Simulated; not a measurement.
Structure: PtSSe as a Janus 1T monolayer, at its r2SCAN minimum. In-plane lattice: a = 3.620 Å, b = 3.620 Å, γ = 120.0°; thickness between the outer nuclei 2.56 Å. Pt is surrounded by 3 S at 2.42 Å and 3 Se at 2.48 Å; S is surrounded by 3 Pt at 2.42 Å; Se is surrounded by 3 Pt at 2.48 Å.

```cif
data_structure
_symmetry_space_group_name_H-M 'P 1'
_symmetry_Int_Tables_number 1
_cell_length_a 3.6196
_cell_length_b 3.6196
_cell_length_c 29.8735
_cell_angle_alpha 90.000
_cell_angle_beta 90.000
_cell_angle_gamma 120.000
_cell_volume 338.95
loop_
_atom_site_label
_atom_site_type_symbol
_atom_site_fract_x
_atom_site_fract_y
_atom_site_fract_z
_atom_site_occupancy
Pt1 Pt 0.00000 0.00000 0.30266 1
S1 S 0.33333 0.66667 0.34345 1
Se1 Se 0.66667 0.33333 0.25770 1
```
The sheet repeats along a and b alone.

The questions ask for values computed with a plane-wave code on this geometry. Note: simulated data, non-magnetic, for a generated structure that need not be the stable one.

(1) Is there a gap with r2SCAN, and of what kind?

(2) What does HSE06 give for the gap (6×6×1 mesh)?

(3) What does HSE06+SOC give for the gap (6×6×1 mesh)?

(4) What do these levels agree on?

Answers

(1) r2SCAN gives an indirect gap of 1.77 eV, from K–Γ (0.59 of the way from K) to Γ–M (0.47 of the way from Γ); the least direct gap is 1.91 eV at Γ–M (0.40 of the way from Γ).

(2) With HSE06 the valence top lies at Γ and the conduction bottom at Γ–M (0.47 of the way from Γ), 2.29 eV higher; the smallest vertical gap, at Γ–M (0.40 of the way from Γ), is 2.46 eV. The gap differs by +0.52 eV from r2SCAN's.

(3) The HSE06+SOC gap is indirect, 2.15 eV (Γ to Γ–M (0.47 of the way from Γ)), below the direct gap of 2.33 eV at Γ–M (0.47 of the way from Γ). Spin-orbit coupling itself accounts for -0.14 eV. The gap differs by +0.38 eV from r2SCAN's.

(4) r2SCAN covers 28 % of the step from PBE to HSE06. For gaps to 0.1 eV, spin-orbit coupling (up to 0.14 eV here) has to be included. Among these functionals the gap stays indirect.

Only the levels marked +SOC include spin-orbit coupling.

Where an edge lies off the special points, it is a point of the mesh or the k point where a search put PBE's edge or least direct gap, reused for the other functionals, whose own edges may lie a little apart; PBE's own value is read along its path and can be a few hundredths of an eV high.

The meshes of the hybrids are coarse, so their gaps aren't converged to the digits shown.

Set aside, since their points miss a band edge that the other levels read or their mesh is too coarse: LC-ωPBE.

Timing: 10 timed runs behind this (inputs of 3 atoms) needed 5.4 to 75 s of wall time each (median 21 s), on 2 threads of AMD EPYC 7R13 (Zen 3), plus one NVIDIA H100 GPU for 7 of the runs. For example: r2SCAN relaxation, 7 s on one NVIDIA H100 GPU, with 2 threads; PBE band structure, 11 s on 2 threads; r2SCAN single point, 18 s on 2 threads; HSE06 single point, 24 s on one NVIDIA H100 GPU, with 2 threads; PBE relaxation, 25 s on one NVIDIA H100 GPU, with 2 threads. This isn't a like-for-like benchmark. The hosts were shared, and the program was a development build.
